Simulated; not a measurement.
Computed with DFT PBE, scalar-relativistic, plane waves, PAW. Settings: cutoff 420 eV, Γ-centred meshes spaced at most about 0.3 Å⁻¹, and about 0.25 Å⁻¹ or finer for metals (2π included), Gaussian smearing. No spin polarisation.

Each guess is relaxed in cell and atoms at zero pressure, on a coarse mesh first where it starts far from rest and then on a converged one. The steps can't lower the symmetry of the start, but it can rise. Energies are static (0 K, no zero-point motion).

Two unrelaxed guesses for In2Te2S:

A.

Space group P-3m1 (No. 164). a = 4.468 Å, b = 4.468 Å, c = 7.859 Å, α = 90.00°, β = 90.00°, γ = 120.00°
```
atom  site  symmetry       x       y       z
  In    2d       3m. 0.6667  0.3333  0.7115
  Te    2d       3m. 0.6667  0.3333  0.3744
   S    1a      -3m. 0.0000  0.0000  0.0000
```

B.

Space group P-6m2 (No. 187). a = 4.570 Å, b = 4.570 Å, c = 9.041 Å, α = 90.00°, β = 90.00°, γ = 120.00°
```csv
atom,site,symmetry,x,y,z
In,2g,3m.,0.0000,0.0000,0.7037
Te,1f,-6m2,0.6667,0.3333,0.5000
Te,1c,-6m2,0.3333,0.6667,0.0000
S,1e,-6m2,0.6667,0.3333,0.0000
```

Question: Do they relax into the same structure? If not, which is lower?

Answer: No. A ends lower, by 278 meV/atom. A: P-3m1 at 27.2 Å³/atom → P-3m1 at 31.1 Å³/atom; B: P-6m2 at 32.7 Å³/atom → P-6m2 at 30.2 Å³/atom. Counting S or Te atoms around In (for each partner element, those within 1.25 times its shortest distance or 1.15 times the sum of covalent radii, where it is the nearest in units of that sum or under 1.3; a plus sign parts groups by distance over the sum of covalent radii), the end of A has In 3+3 and the end of B has In 6. End of A. Conventional cell: a = 4.113 Å, c = 10.621 Å. Around In lie 3 Te at 2.88 Å and 3 S at 2.93 Å; around Te lie 3 In at 2.88 Å; S has 6 In at 2.93 Å. End of B. Conventional cell: a = 4.672 Å, c = 7.993 Å. Around In lie 3 Te at 3.25 Å, 3 S at 3.47 Å, 3 Te at 3.47 Å and 1 In at 3.63 Å; around Te on its first site lie 6 In at 3.25 Å; S has 3 Te at 2.70 Å and 6 In at 3.47 Å; 1 more site not described.

Ends held by symmetry can be saddle points. No dispersion correction is applied, so the spacing and binding between layers, chains or molecules are poorly described (P-3m1), and this can change margins and order among such cells. These runs have no spin–orbit coupling, which can matter for Te.
